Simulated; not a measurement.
Put BaBr2 in P4_2/mmc (No. 131): Ba on 2a; Br on 2d and 2e. The cell of BaBr2 is invented: ordered vacancies on the anion sites of rhenium trioxide (occupants of the shared sites, in ratio, Br: 4, vacant: 2).

The calculation used DFT PBE, scalar-relativistic, plane waves, PAW. Cutoff 420 eV, Γ-centred mesh, Gaussian smearing, no spin polarisation.

Formation energies are uncorrected and refer to the elements' standard structures at the same level. The references include crystalline Br.

Task: Predict the relaxed structure.

Result:

Space group P4_2/mmc (No. 131). a = 6.248 Å, b = 6.248 Å, c = 12.389 Å, α = 90.00°, β = 90.00°, γ = 90.00°
| atom | site | symmetry | x | y | z |
| --- | --- | --- | --- | --- | --- |
| Ba | 2a | mmm. | 0.0000 | 0.0000 | 0.0000 |
| Br | 2d | mmm. | 0.5000 | 0.0000 | 0.0000 |
| Br | 2e | -4m2 | 0.0000 | 0.0000 | 0.2500 |

Ba has 4 Br at 3.10–3.12 Å; Br on a site of symmetry mmm is surrounded by 2 Ba at 3.12 Å; around Br on a site of symmetry -4m2 lie 2 Ba at 3.10 Å. Another local minimum with the same sites may exist.

Task: And its energy and gap?

Result: The energy over the elements is −1.884 eV/atom and the gap on the 4×4×2 mesh of the 6-atom cell is 3.44 eV. A negative formation energy is needed for stability but isn't enough: competing phases decide.

The last run used Gaussian smearing of 0.02 eV. Kohn–Sham gaps at this level usually fall short of measured ones. The reference form of Br is held partly by dispersion forces, which this level lacks. A structure relaxed within its symmetry needn't be a true minimum.

Wall-clock times with 6 atoms in the input, where recorded: PBE single point, 6.4 s; PBE cell relaxation (2 runs), 64 to 71 s each. They ran on one thread of Intel Xeon at 2.7 GHz. Launch command: `dft run input.yaml --threads 1 --pin off --max-ram 2560MiB --backend cpu --events-out ev --progress --plain --runs-dir out`. This isn't a like-for-like benchmark. The hosts were shared, so the times are rough. The program was a development build.
